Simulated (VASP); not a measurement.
Write the native input for VASP 6.6.1 that does the following.

| Item | Value |
| --- | --- |
| Task | single point |
| Functional | PBE |
| Potentials or basis | VASP PAW PBE potentials, release 64 (Na_pv, Cl) |
| Cutoff | 520 eV |
| k mesh | 4 × 4 × 1 |
| Occupations | gaussian, width 0.1 eV |
| Spin | no spin polarisation |
| Dipole correction | no |
| Further INCAR settings | ALGO = Fast; EDIFF = 1e-07; NBANDS = 22 |

The structure of NaCl lies in POSCAR:

```
NaCl
1.0
   -4.0139770000      0.0000000000      0.0000000000
   -0.0212110000      4.1877490000      0.0000000000
    0.0000000000      0.0000000000    -14.8628920000
Na Cl
2 2
Direct
    0.7670873632      0.2452014197      0.8963272424
    0.2675438960      0.6993991283      0.7148630966
    0.2755690381      0.7508000121      0.8933587084
    0.7568394603      0.2881435826      0.7038196200
```

The cell was built by a generator and needn't be a form met in nature.

The input as run:

INCAR

```
SYSTEM = NaCl
  PREC = Accurate
  ENCUT = 520
  EDIFF = 1E-7
  ISMEAR = 0
  SIGMA = 0.1
  LREAL = .False.
  LASPH = .True.
  NELM = 80
  ALGO = Fast
  ISIF = 2
  LWAVE = .False.
  LCHARG = .True.
  GGA = PE
  LELF = .True.
  LVHAR = .True.
  NBANDS = 22
```

KPOINTS

```
Automatic mesh
0
Gamma
  4 4 1
  0 0 0
```

Potentials or basis: VASP PAW PBE potentials, release 64 (Na_pv, Cl).

Launch:

```console
$ cat potpaw_PBE.64/Na_pv/POTCAR potpaw_PBE.64/Cl/POTCAR > POTCAR
$ mpirun -np 1 vasp_std > vasp.out
```

It gave:

The largest force is 0.407 eV/Å and the band gap on the k mesh is 4.60 eV, direct.

Run time: 2.6 min on 1 thread of AMD EPYC 7R43 64-Core Processor (Zen 3) (shared host), peak memory 0.28 GiB.
